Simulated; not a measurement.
These are results of DFT PBE, scalar-relativistic, plane waves, PAW, not measurements. The screen uses 420 eV, coarse Γ-centred meshes (up to 0.6 Å⁻¹ on the start cell), Gaussian smearing of 0.2 eV, tolerances of 0.08 eV/Å and 0.8 GPa and 16 steps at most, with the symmetry of each start kept. No spin polarisation. Energies are free energies per atom, good to about 0.1 eV/atom between metallic cells, end volumes are rough, and groups of ends are read at 0.1 Å.

Two trial cells of Sn4C, not yet relaxed:

Cell 1.

```yaml
crystal:
  lattice:
    - [-3.67679, 3.67679, 2.54432]
    - [3.67679, -3.67679, 2.54432]
    - [3.67679, 3.67679, -2.54432]
  atoms:
    - { symbol: Sn, position: [0.50000, 0.79570, 0.29570] }
    - { symbol: Sn, position: [0.50000, 0.20430, 0.70430] }
    - { symbol: Sn, position: [0.79570, 0.50000, 0.29570] }
    - { symbol: Sn, position: [0.20430, 0.50000, 0.70430] }
    - { symbol: C, position: [0.50000, 0.50000, 0.00000] }
```

Cell 2.

```yaml
crystal:
  lattice:
    - [0.00000, 4.14441, 4.14441]
    - [4.14441, 0.00000, 4.14441]
    - [4.14441, 4.14441, 0.00000]
  atoms:
    - { symbol: Sn, position: [0.85164, 0.85164, 0.85164] }
    - { symbol: Sn, position: [0.85164, 0.85164, 0.44509] }
    - { symbol: Sn, position: [0.85164, 0.44509, 0.85164] }
    - { symbol: Sn, position: [0.44509, 0.85164, 0.85164] }
    - { symbol: C, position: [0.50000, 0.50000, 0.50000] }
```

**Question.** Does the order of the two change on relaxation?

**Answer.** As given, cell 1 is lower by 2.46 eV/atom. Relaxed, cell 1 is lower by 0.77 eV/atom, so the order holds. Cell 1 goes from I4/mmm at 27.5 Å³/atom to I4/mmm at 28.1 Å³/atom and gains 0.11 eV/atom. Cell 2 goes from F-43m at 28.5 Å³/atom to F-43m at 31.3 Å³/atom and gains 1.80 eV/atom. The closest pair in cell 1 goes from Sn–C at 2.17 Å to Sn–C at 2.24 Å. The closest pair in cell 2 goes from Sn–Sn at 2.38 Å to Sn–Sn at 3.02 Å. At the end: counting Sn atoms around C (those within 1.25 times the shortest such distance or 1.15 times the sum of covalent radii, 1.27 where that leaves under three; the shortest distance is added where it exceeds 1.18 times the sum of covalent radii), cell 1 has C 4 and cell 2 has C 12 from 3.5 Å. The lowest end among all the guesses of this search lies 0.24 eV/atom under the better of the two.

Of two of the runs behind this (PBE cell relaxation; inputs of 5 atoms), the shorter took 24 s of wall time and the longer 26 s, on one thread of Arm Neoverse V2. Launch command: `dft run input.yaml --threads 1 --pin off --max-ram 2560MiB --backend cpu --events-out ev --progress --plain --runs-dir out`. The hosts were shared, so the times are rough. The program was a development build.
